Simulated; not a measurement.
# Redistribution: C4H7Cl + C2H4ClF → C4H8 + C2H3Cl2F

Species: C4H7Cl (cis-1-chloro-1-butene) `CC/C=C\Cl`, singlet; C2H4ClF (1-chloro-1-fluoroethane) `CC(F)Cl`, singlet; C4H8 (1-butene) `C=CCC`, singlet; C2H3Cl2F (1,1-dichloro-1-fluoroethane) `CC(F)(Cl)Cl`, singlet. The partners trade Cl for H; both sit on C, so the bond types are kept.

Shapes, held fixed at every level: PBE0-D4/def2-TZVP. Flexible molecules stand in one conformer, not always the lowest. Programs: an electronic-structure code. The zero-point and thermal change to 298 K, harmonic and unscaled (PBE0-D4/def2-TZVP), is -3.7 kJ/mol.

```csv
level,kind,ΔH(298 K) (kJ/mol),less CCSD(T)/CBS estimate,core time (sum over the molecules)
HF/def2-SVP,Hartree–Fock,+16.2,+7.3,–
HF/def2-TZVPP,Hartree–Fock,+16.3,+7.4,–
SPW92/def2-TZVPP,LDA,+10.1,+1.2,14 s
PBE-D4/def2-TZVPP,GGA,+12.3,+3.4,25 s
r2SCAN-D4/def2-TZVPP,meta-GGA,+9.8,+0.9,46 s
BHLYP-D4/def2-TZVPP,global hybrid,+13.8,+4.9,31 s
PBE0-D4/def2-TZVPP,global hybrid,+13.7,+4.8,29 s
CCSD(T)/CBS estimate,coupled cluster or CI,+8.9,0.0,25 min
```

The highest level, CCSD(T)/CBS estimate, gives ΔH(298 K) = +8.9 kJ/mol; the levels span +8.9 to +16.3. The column of differences is taken from that level and isn't an error. No measured value is set beside it here. The CBS estimate extrapolates MP2 from def2-TZVPP and def2-QZVPP and adds CCSD(T) − MP2 in the triple-zeta set, cores frozen. Core time is wall time times threads, on shared x86 and Arm servers, and rough.

Time and hardware: 32 of the runs behind this (inputs of 8 to 12 atoms) took 0.9 s to 3.5 min of wall time each (median 2.7 s), on 2 to 4 threads of Arm Neoverse V1 or Intel Xeon 6975P-C (where recorded). Of these: PBE-D4/def2-TZVPP single point (4 runs), 1.1 to 2.8 s each; PBE0-D4/def2-TZVP vibrational analysis (4 runs), 52 s to 3.1 min each. Each time covers all that its run computed. Some hosts were shared with other jobs. The program was a development build.
